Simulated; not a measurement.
Level of theory: DFT PBE, scalar-relativistic, plane waves, PAW. All cells share a 420 eV cutoff and Γ-centred k meshes spaced at most about 0.3 Å⁻¹ (about 0.25 or finer for metals, 2π included). Collinear spin in cells that started with moments and kept them past the coarse steps, no spin elsewhere.

All energies are static (0 K, no zero-point motion). All come from trial cells, and lower structures may exist.

**Question.** These unrelaxed guesses for BaO₃ are each relaxed within their symmetry. Order them by the energy at which they end, lowest first.
A.

```
CELL_PARAMETERS angstrom
4.31909 0.00000 0.00000
0.00000 4.31909 0.00000
0.00000 0.00000 3.52395
ATOMIC_POSITIONS crystal
Ba 0.50000 0.50000 0.50000
O 0.00000 0.50000 0.00000
O 0.50000 0.00000 0.00000
O 0.00000 0.00000 0.50000
```

B.

```
CELL_PARAMETERS angstrom
0.00000 2.96239 2.96239
2.96239 0.00000 2.96239
2.96239 2.96239 0.00000
ATOMIC_POSITIONS crystal
Ba 0.00000 0.00000 0.00000
O 0.25000 0.25000 0.25000
O 0.75000 0.75000 0.75000
O 0.50000 0.50000 0.50000
```

C.

```
CELL_PARAMETERS angstrom
1.78980 -2.18130 0.00000
1.78980 2.18130 0.00000
0.00000 0.00000 8.53080
ATOMIC_POSITIONS crystal
Ba 0.00000 0.00000 0.50000
O 0.50000 0.50000 0.27140
O 0.00000 0.00000 0.00000
O 0.50000 0.50000 0.72860
```

D.

```
CELL_PARAMETERS angstrom
2.90257 0.00000 0.00000
-1.45129 2.51370 0.00000
0.00000 0.00000 9.16495
ATOMIC_POSITIONS crystal
Ba 0.66667 0.33333 0.50000
O 0.66667 0.33333 0.00000
O 0.33333 0.66667 0.76054
O 0.33333 0.66667 0.23946
```

**Answer.** C (ends in Cmmm, 0 meV/atom), B (ends in Fm-3m, BiF3 (D0_3) type, 0.50 eV/atom), A (ends in Pm-3m, 0.56 eV/atom), D (ends in P-6m2, 0.77 eV/atom).

Another magnetic order may lie lower. Cells relaxed within their symmetry can be saddle points. Some structure types and database cells were kept out of the candidates from the start, so a known form may be missing.

Cost: 4 of the runs behind this (PBE cell relaxation; inputs of 4 atoms) took 28 s to 5.9 min of wall time each, on one thread of Intel Xeon Platinum 8259CL (Skylake/Cascade Lake). Launch command: `dft run input.yaml --threads 1 --pin off --max-ram 2560MiB --backend cpu --events-out ev --progress --plain --runs-dir out`. The hosts were shared with other jobs. The program was a development build.
